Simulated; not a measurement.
Structure optimisation: zirconium, omega (AlB2-type)

All numbers below come from DFT, revPBE, plane waves (420 eV) with PAW, scalar-relativistic. The PAW files were generated under PBE, with cores re-solved for the functional.

k-point mesh 7×7×10, Fermi-Dirac smearing 0.1 eV, no spin polarisation. Cell and atoms relax.

Starting structure:

```yaml
crystal:
  lattice:
    - [5.085992629, 0.0, 0.0]
    - [-2.5429963145, 4.4045988202, 0.0]
    - [0.0, 0.0, 3.1177134816]
  atoms:
    - { symbol: Zr, position: [0.0, 0.0, 0.0] }
    - { symbol: Zr, position: [0.3333333333, 0.6666666667, 0.5] }
    - { symbol: Zr, position: [0.6666666667, 0.3333333333, 0.5] }
hamiltonian:
  xc: revpbe
  pseudopotentials:
    kind: paw
    paw:
      Zr: "pseudopotentials/Zr.paw"
basis:
  ecutwfc: 420
  fft_grid_basis: typed
kpoints:
  mp_grid: { grid: [7, 7, 10], shift: [0, 0, 0] }
magnetization:
  spin_polarized: false
scf:
  occupations: { method: fermi_dirac, width: 0.1 }
relax:
  max_steps: 60
  f_tol: 0.01
  cell: {}
```

**Question.** What cell does the relaxation end in?

**Answer.** P6/mmm with a = 5.077 Å, c = 3.162 Å (c/a = 0.623); 23.53 Å³ per atom against 23.28 at the start (1.0 %).

**Question.** How much energy does the relaxation gain?

**Answer.** 2.6 meV per atom.

Path of the relaxation (the plane waves are chosen anew near the end, which can shift the energy a little):

```tsv
step	E − E(final) (meV/atom)	V (Å³/atom)	P (GPa)	max force (eV/Å)
0	2.60	23.281	1.01	0.000
1	2.54	23.871	-1.32	0.000
2	0.03	23.547	-0.09	0.000
3	0.03	23.525	0.00	0.000
4	0.00	23.525	0.00	0.000
```

The revPBE relaxation behind this (3 atoms in its input) took 11 s of wall time on 2 threads of Arm Neoverse V1. The host was shared, so the time is rough. The program was a development build.
